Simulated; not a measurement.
Structure: SnS₂ in the CdCl2-type structure, at its r2SCAN+rVV10 minimum. Space group R-3m (No. 166), trigonal; a = 3.661 Å, c = 18.053 Å in the conventional setting, 23.29 Å³ an atom. Around Sn lie 6 S at 2.57 Å; around S lie 3 Sn at 2.57 Å.

```
Sn S
1.0
     1.83073    1.05697    6.01760
    -1.83073    1.05697    6.01760
     0.00000   -2.11394    6.01760
Sn S
1 2
Cartesian
  0.0000 0.0000 0.0000
  0.0000 0.0000 4.5554
  0.0000 0.0000 13.4974
```

The questions ask for values computed with an electronic-structure code on this geometry. (Calculated; spin-unpolarised; the phase may be known or hypothetical.)

Question: Is there a gap with PBE, and of what kind?

Answer: With PBE the valence top lies at Γ–S₀ (0.50 of the way from Γ) and the conduction bottom at F, 1.11 eV higher; the smallest vertical gap, at F, is 1.30 eV.

Question: What does HSE06 give for the gap (6×6×6 mesh)?

Answer: The HSE06 gap is indirect, 1.95 eV (Γ–S₀ (0.45 of the way from Γ) to F), below the direct gap of 2.18 eV at F. The gap differs by +0.85 eV from PBE's.

Question: How does the gap change from PBE to PBE0 (6×6×6)?

Answer: The PBE0 gap is indirect, 2.65 eV (Γ–S₀ (0.45 of the way from Γ) to F), below the direct gap of 2.88 eV at F. The gap differs by +1.54 eV from PBE's.

Question: Roughly how does the cost of the PBE0 run (6×6×6) compare with r2SCAN's (8×8×8)?

Answer: About 30 times as much (7 core-minutes against 14 core-seconds, on 2 threads of Arm Neoverse V1, on a shared host).

Question: What are ε∞ and the Born charges with r2SCAN?

Answer: The clamped-ion dielectric constant comes out as 7.26 along x and y, 4.65 along z. Born charges, averaged over directions: Sn +3.80, S -1.90 e.

Question: What fraction of exact exchange does the dielectric-dependent hybrid take (1/ε∞ of PBE, averaged over directions)?

Answer: 0.143.

Spin-orbit coupling is left out.

Where an edge lies off the special points, it is a point of the mesh or the k point where a search put PBE's edge or least direct gap, reused for the other functionals, whose own edges may lie a little apart; PBE's own value is read along its path and can be a few hundredths of an eV high.
